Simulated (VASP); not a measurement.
# BaZrO3 (Pm-3m) in VASP: band structure with PBEsol

Aim: the band structure of BaZrO3 with PBEsol.

All numbers are computed with VASP 6.6.1; they aren't measurements. Logs are shortened: lines on timing, memory, paths and dates and some standing lists are left out, and cuts for length are marked.

### Step 1. The structure

Symmetry: Pm-3m, No. 221, cubic system. Conventional cell: a = 4.189 Å, b = 4.189 Å, c = 4.189 Å, α = 90.00°, β = 90.00°, γ = 90.00°. Ba (site symmetry m-3m) has 12 O at 2.96 Å as nearest neighbours. Around Zr (site symmetry m-3m) lie 6 O at 2.09 Å. O (site symmetry 4/mmm) is surrounded by 2 Zr at 2.09 Å.

The cell was built by a generator and needn't be a form met in nature.

### Step 2. Band structure, PBEsol

Contents of POSCAR:

```
BaZrO3                                  
1.0
    4.1893508984      0.0000000000      0.0000000000
    0.0000000000      4.1893508984     -0.0000000000
    0.0000000000      0.0000000000      4.1893508984
  Ba              Zr              O             
     1     1     3
Direct
     0.0000000000000000    0.0000000000000000    0.0000000000000000
     0.5000000000000000    0.5000000000000000    0.5000000000000000
     0.5000000000000000    0.5000000000000000    0.0000000000000000
     0.0000000000000000    0.5000000000000000    0.5000000000000000
     0.5000000000000000    0.0000000000000000    0.5000000000000000
```

Contents of INCAR.step1:

```
PREC = Accurate ; ENCUT = 520
EDIFF = 1E-7 ; ISMEAR = 0
SIGMA = 0.02 ; LREAL = F
LASPH = T ; NELM = 60
ALGO = Normal ; ISIF = 2
LWAVE = F ; LCHARG = T
LMAXMIX = 4 ; GGA = PS
NBANDS = 28 ; KPAR = 2
```

Contents of KPOINTS.step1:

```
Automatic mesh
0
Gamma
  6 6 6
```

Contents of INCAR.step2:

```
PREC = Accurate ; ENCUT = 520
EDIFF = 1E-7 ; ISMEAR = 0
SIGMA = 0.05 ; LREAL = F
LASPH = T ; NELM = 60
ALGO = Normal ; ISIF = 2
LWAVE = F ; LCHARG = F
LMAXMIX = 4 ; GGA = PS
NBANDS = 28 ; ICHARG = 11
KPAR = 2
```

Contents of KPOINTS.step2:

```
path GXMGRX,MR
15
line-mode
reciprocal
 0.0000000000  0.0000000000  0.0000000000  G
 0.0000000000  0.5000000000  0.0000000000  X

 0.0000000000  0.5000000000  0.0000000000  X
 0.5000000000  0.5000000000  0.0000000000  M

 0.5000000000  0.5000000000  0.0000000000  M
 0.0000000000  0.0000000000  0.0000000000  G

 0.0000000000  0.0000000000  0.0000000000  G
 0.5000000000  0.5000000000  0.5000000000  R

 0.5000000000  0.5000000000  0.5000000000  R
 0.0000000000  0.5000000000  0.0000000000  X

 0.5000000000  0.5000000000  0.0000000000  M
 0.5000000000  0.5000000000  0.5000000000  R
```

Potentials or basis: VASP PAW PBE potentials, release 64 (Ba_sv, Zr_sv, O).

Run with:

```bash
$ cat potpaw_PBE.64/Ba_sv/POTCAR potpaw_PBE.64/Zr_sv/POTCAR potpaw_PBE.64/O/POTCAR > POTCAR
$ cp INCAR.step1 INCAR
$ cp KPOINTS.step1 KPOINTS
$ mpirun -np 2 vasp_std > vasp.out
$ cp INCAR.step2 INCAR
$ cp KPOINTS.step2 KPOINTS
$ mpirun -np 2 vasp_std > vasp.out
```

OUTCAR:

```text
PREC = Accurate
   ENCUT = 520
   EDIFF = 1E-7
   ISMEAR = 0
   LREAL = F
   LASPH = T
   NELM = 60
   ISIF = 2
   GGA = PS
   ICHARG = 11

 ion  position               nearest neighbor table
   1  0.000  0.000  0.000-   3 2.96   4 2.96   5 2.96   4 2.96   5 2.96   3 2.96   4 2.96   4 2.96
                             3 2.96   5 2.96   5 2.96   3 2.96   2 3.63   2 3.63   2 3.63   2 3.63
   2  0.500  0.500  0.500-   3 2.09   4 2.09   5 2.09   3 2.09   5 2.09   4 2.09   1 3.63   1 3.63
                             1 3.63   1 3.63   1 3.63   1 3.63   1 3.63   1 3.63
   3  0.500  0.500  0.000-   2 2.09   2 2.09   1 2.96   1 2.96   1 2.96   1 2.96
   4  0.000  0.500  0.500-   2 2.09   2 2.09   1 2.96   1 2.96   1 2.96   1 2.96
   5  0.500  0.000  0.500-   2 2.09   2 2.09   1 2.96   1 2.96   1 2.96   1 2.96

  LATTYP: Found a simple cubic cell.
 ALAT       =     4.1893508984

  Lattice vectors:

 A1 = (   4.1893508984,   0.0000000000,   0.0000000000)
 A2 = (   0.0000000000,   4.1893508984,   0.0000000000)
 A3 = (   0.0000000000,   0.0000000000,   4.1893508984)

Analysis of symmetry for initial positions (statically):
=====================================================================
 Subroutine PRICEL returns:
 Original cell was already a primitive cell.

 Routine SETGRP: Setting up the symmetry group for a
 simple cubic supercell.

 Subroutine GETGRP returns: Found 48 space group operations
 (whereof 48 operations were pure point group operations)
 out of a pool of 48 trial point group operations.

The static configuration has the point symmetry O_h .

Analysis of symmetry for dynamics (positions and initial velocities):
=====================================================================
 Subroutine PRICEL returns:
 Original cell was already a primitive cell.

 Routine SETGRP: Setting up the symmetry group for a
 simple cubic supercell.

 Subroutine GETGRP returns: Found 48 space group operations
 (whereof 48 operations were pure point group operations)
 out of a pool of 48 trial point group operations.

The dynamic configuration has the point symmetry O_h .

 Subroutine INISYM returns: Found 48 space group operations
 (whereof 48 operations are pure point group operations),
 and found     1 'primitive' translations

----------------------------------------------------------------------------------------

                                     Primitive cell

  volume of cell :      73.5259

  direct lattice vectors                    reciprocal lattice vectors
     4.189350898  0.000000000  0.000000000     0.238700463  0.000000000  0.000000000
     0.000000000  4.189350898  0.000000000     0.000000000  0.238700463  0.000000000
     0.000000000  0.000000000  4.189350898     0.000000000  0.000000000  0.238700463

  length of vectors
     4.189350898  4.189350898  4.189350898     0.238700463  0.238700463  0.238700463

  position of ions in fractional coordinates (direct lattice)
     0.000000000  0.000000000  0.000000000
     0.500000000  0.500000000  0.500000000
     0.500000000  0.500000000  0.000000000
     0.000000000  0.500000000  0.500000000
     0.500000000  0.000000000  0.500000000

  ion indices of the primitive-cell ions
   primitive index   ion index
                 1           1
                 2           2
                 3           3
                 4           4
                 5           5

----------------------------------------------------------------------------------------

 KPOINTS: path GXMGRX,MR

Interpolating k-points between supplied coordinates.

 Line segments in fractional coordinates (reciprocal lattice):
    0.000000  0.000000  0.000000  ...  0.000000  0.500000  0.000000
    0.000000  0.500000  0.000000  ...  0.500000  0.500000  0.000000
    0.500000  0.500000  0.000000  ...  0.000000  0.000000  0.000000
    0.000000  0.000000  0.000000  ...  0.500000  0.500000  0.500000
    0.500000  0.500000  0.500000  ...  0.000000  0.500000  0.000000
    0.500000  0.500000  0.000000  ...  0.500000  0.500000  0.500000

 Generated    15 points on each line segment, for a total of     90 k-points:

 Following reciprocal coordinates:
            Coordinates               Weight
  0.000000  0.000000  0.000000      0.011111
  0.000000  0.035714  0.000000      0.011111
  0.000000  0.071429  0.000000      0.011111
  0.000000  0.107143  0.000000      0.011111
  0.000000  0.142857  0.000000      0.011111
  0.000000  0.178571  0.000000      0.011111
[... 16 lines left out ...]
  0.250000  0.500000  0.000000      0.011111
  0.285714  0.500000  0.000000      0.011111
 [... further k-points ...]
   k-points           NKPTS =     90   k-points in BZ     NKDIM =     90   number of bands    NBANDS=     28
   number of dos      NEDOS =    301   number of ions     NIONS =      5
   total plane-waves  NPLWV =  32768
   dimension x,y,z NGX =    32 NGY =   32 NGZ =   32
   dimension x,y,z NGXF=    64 NGYF=   64 NGZF=   64
   ions per type =               1   1   3
   NGX,Y,Z   is equivalent  to a cutoff of  12.70, 12.70, 12.70 a.u.
   NGXF,Y,Z  is equivalent  to a cutoff of  25.40, 25.40, 25.40 a.u.
 SYSTEM =  unknown system
   PREC   = accura    normal or accurate (medium, high low for compatibility)
   ISTART =      0    job   : 0-new  1-cont  2-samecut
   ICHARG =     11    charge: 1-file 2-atom 10-const
   ISPIN  =      1    spin polarized calculation?
   LNONCOLLINEAR =      F non collinear calculations
   LSORBIT =      F    spin-orbit coupling
   LASPH  =      T    aspherical Exc in radial PAW
   ENCUT  =  520.0 eV  38.22 Ry    6.18 a.u.   7.79  7.79  7.79*2*pi/ulx,y,z
   NELM   =     60;   NELMIN=  2; NELMDL=  0     # of ELM steps
   EDIFF  = 0.1E-06   stopping-criterion for ELM
   LREAL  =      F    real-space projection
   EDIFFG = 0.1E-05   stopping-criterion for IOM
   NSW    =      0    number of steps for IOM
   IBRION =     -1    ionic relax: 0-MD 1-quasi-New 2-CG
   NFREE  =      0    steps in history (QN), initial steepest desc. (CG)
   ISIF   =      2    stress and relaxation
   ISYM   =      2    0-nonsym 1-usesym 2-fastsym
   POTIM  = 0.5000    time-step for ionic-motion
   TEBEG  =    0.0;   TEEND  =   0.0 temperature during run
   PSTRESS=    0.0 pullay stress
   NELECT =      40.0000    total number of electrons
   NUPDOWN=      -1.0000    fix difference up-down
   EMIN   =  10.00;   EMAX   =-10.00  energy-range for DOS
   EFERMI =   0.00;   METHOD = LEGACY
   ISMEAR =     0;   SIGMA  =   0.05  broadening in eV -4-tet -1-fermi 0-gaus
   EFERMI_NEDOS =   21; number of points for ismear=-14 and -15
   IALGO  =     38    algorithm
   IMIX   =      4    mixing-type and parameters
     AMIX     =   0.40;   BMIX     =  1.00
     AMIX_MAG =   1.60;   BMIX_MAG =  1.00
  volume/ion in A,a.u.               =      14.71        99.24
  Fermi-wavevector in a.u.,A,eV,Ry     =   1.336436  2.525497 24.300829  1.786061
  Thomas-Fermi vector in A             =   2.465063
   LORBIT       =      0    0 simple, 1 ext, 2 COOP (PROOUT), +10 PAW based schemes
   GGA     = PS    functional components
   LHFCALC =     F    Hartree Fock is set to
   AEXX    =    0.0000 exact exchange contribution
   IVDW    =     0    specifies the selected vdW correction
   LEPSILON=     F    determine dielectric tensor
   LRPA    =     F    only Hartree local field effects (RPA)
 non-spin polarized calculation
 Gauss-broadening in eV      SIGMA  =   0.05
  energy-cutoff  :      520.00
  volume of cell :       73.53
 maximum number of plane-waves:      2008
 NGX is ok and might be reduce to    32

 number of electron      40.0000001 magnetization

 Free energy of the ion-electron system (eV)
  ---------------------------------------------------
  ext. energy  EPLUGINS =         0.00000000
  ---------------------------------------------------
  free energy    TOTEN  =       -42.39133007 eV

  energy without entropy =      -42.39133007  energy(sigma->0) =      -42.39133007

 E-fermi :   3.8682     XC(G=0): -11.0290

 val. band max:        3.6444213241   @ k =   0.5000   0.5000   0.5000
 cond. band min:       6.7540410700   @ k =   0.0000   0.0000   0.0000
 fundamental gap:      3.1096197459
 Fermi energy:         3.8681797579

 k-point     1 :       0.0000    0.0000    0.0000
  band No.  band energies     occupation
      1     -43.2220      2.00000
      2     -21.5916      2.00000
      3     -21.4339      2.00000
      4     -21.4339      2.00000
      5     -21.4339      2.00000
      6     -12.6474      2.00000
[... 20 lines left out ...]
     27      11.1258      0.00000
     28      11.1258      0.00000

 k-point     2 :       0.0000    0.0357    0.0000
  band No.  band energies     occupation
      1     -43.2220      2.00000
      2     -21.5956      2.00000
      3     -21.4338      2.00000
      4     -21.4338      2.00000
      5     -21.4324      2.00000
      6     -12.6454      2.00000
[... 20 lines left out ...]
     27      11.1260      0.00000
     28      11.1703      0.00000

 k-point     3 :       0.0000    0.0714    0.0000
  band No.  band energies     occupation
      1     -43.2219      2.00000
      2     -21.6072      2.00000
      3     -21.4336      2.00000
      4     -21.4336      2.00000
      5     -21.4283      2.00000
      6     -12.6414      2.00000
[... 20 lines left out ...]
     27      11.1261      0.00000
     28      11.2995      0.00000

 k-point     4 :       0.0000    0.1071    0.0000
  band No.  band energies     occupation
      1     -43.2217      2.00000
      2     -21.6251      2.00000
      3     -21.4331      2.00000
      4     -21.4331      2.00000
      5     -21.4223      2.00000
      6     -12.6405      2.00000
[... 578 lines left out ...]
     27      11.6212      0.00000
     28      12.0644      0.00000

 k-point    23 :       0.2500    0.5000    0.0000
  band No.  band energies     occupation
      1     -43.2169      2.00000
      2     -21.7858      2.00000
      3     -21.5584      2.00000
      4     -21.4234      2.00000
      5     -21.4093      2.00000
      6     -12.5963      2.00000
[... 20 lines left out ...]
     27      11.8313      0.00000
     28      12.1687      0.00000

 k-point    24 :       0.2857    0.5000    0.0000
  band No.  band energies     occupation
      1     -43.2165      2.00000
      2     -21.7675      2.00000
      3     -21.5867      2.00000
      4     -21.4237      2.00000
      5     -21.4226      2.00000
      6     -12.5659      2.00000
[... 20 lines left out ...]
     27      12.0463      0.00000
     28      12.2598      0.00000

 [... further k-points ...]

------------------------ aborting loop because EDIFF is reached ----------------------------------------

  FORCE on cell =-STRESS in cart. coord.  units (eV):
  Direction    XX          YY          ZZ          XY          YZ          ZX
  --------------------------------------------------------------------------------------
  -------------------------------------------------------------------------------------
  Total        5.8952692      5.8952692      5.8952692     -0.0000000     -0.0000000      0.0000000
  in kB      128.4618009    128.4618009    128.4618009     -0.0000000     -0.0000000      0.0000000
  external PRESSURE =     128.4618009 kB  Pullay stress =       0.0000000 kB

 VOLUME and BASIS-vectors are now :
 -----------------------------------------------------------------------------
  energy-cutoff  :      520.00
  volume of cell :       73.53
      direct lattice vectors                 reciprocal lattice vectors
     4.189350898  0.000000000  0.000000000     0.238700463  0.000000000  0.000000000
     0.000000000  4.189350898  0.000000000     0.000000000  0.238700463  0.000000000
     0.000000000  0.000000000  4.189350898     0.000000000  0.000000000  0.238700463

 POSITION                                       TOTAL-FORCE (eV/Angst)
 -----------------------------------------------------------------------------------
      0.00000      0.00000      0.00000         0.000000      0.000000      0.000000
      2.09468      2.09468      2.09468         0.000000      0.000000      0.000000
      2.09468      2.09468      0.00000         0.000000      0.000000      0.000000
      0.00000      2.09468      2.09468         0.000000      0.000000      0.000000
      2.09468      0.00000      2.09468         0.000000      0.000000      0.000000
 -----------------------------------------------------------------------------------
    total drift:                                0.000000     -0.000000     -0.000000

  FREE ENERGIE OF THE ION-ELECTRON SYSTEM (eV)
  ---------------------------------------------------
  free  energy   TOTEN  =       -42.3913300732 eV

  energy  without entropy=      -42.3913300732  energy(sigma->0) =      -42.39133007
```

It took 57 s on 2 MPI ranks of Intel Xeon Platinum 8259CL at 2.50GHz (Skylake/Cascade Lake), shared host; peak memory 0.29 GiB.

Results:

* Band gap on the k mesh: 3.11 eV, indirect (least direct gap 3.33 eV)
* Band gap along the path: 3.11 eV, indirect (least direct gap 3.33 eV)

Levels at the corners of the path, in eV from the valence-band top:
| point | band 16 | band 17 | band 18 | band 19 | band 20 | band 21 | band 22 | band 23 | band 24 | band 25 |
| --- | --- | --- | --- | --- | --- | --- | --- | --- | --- | --- |
| Γ | -1.00 | -1.00 | -0.22 | -0.22 | -0.22 | 3.11 | 3.11 | 3.11 | 4.54 | 4.54 |
| X | -1.76 | -1.76 | -1.72 | -0.45 | -0.45 | 3.57 | 5.69 | 5.69 | 6.37 | 6.61 |
| X | -1.76 | -1.76 | -1.72 | -0.45 | -0.45 | 3.57 | 5.69 | 5.69 | 6.37 | 6.61 |
| M | -2.45 | -0.94 | -0.94 | -0.79 | -0.08 | 5.66 | 5.66 | 6.43 | 6.46 | 7.68 |
| M | -2.45 | -0.94 | -0.94 | -0.79 | -0.08 | 5.66 | 5.66 | 6.43 | 6.46 | 7.68 |
| Γ | -1.00 | -1.00 | -0.22 | -0.22 | -0.22 | 3.11 | 3.11 | 3.11 | 4.54 | 4.54 |
| Γ | -1.00 | -1.00 | -0.22 | -0.22 | -0.22 | 3.11 | 3.11 | 3.11 | 4.54 | 4.54 |
| R | -2.56 | -2.56 | 0.00 | 0.00 | 0.00 | 5.91 | 5.91 | 5.91 | 7.01 | 7.01 |
| R | -2.56 | -2.56 | 0.00 | 0.00 | 0.00 | 5.91 | 5.91 | 5.91 | 7.01 | 7.01 |
| X | -1.76 | -1.76 | -1.72 | -0.45 | -0.45 | 3.57 | 5.69 | 5.69 | 6.37 | 6.61 |
| M | -2.45 | -0.94 | -0.94 | -0.79 | -0.08 | 5.66 | 5.66 | 6.43 | 6.46 | 7.68 |
| R | -2.56 | -2.56 | 0.00 | 0.00 | 0.00 | 5.91 | 5.91 | 5.91 | 7.01 | 7.01 |

Caveat: the log is that of the step along the path at fixed density, whose energy, stress, charges and moments have no meaning; the PAW data sets were made with another functional, which shifts forces and pressure a little; spin-orbit coupling is left out, which moves the levels of the heavy elements.
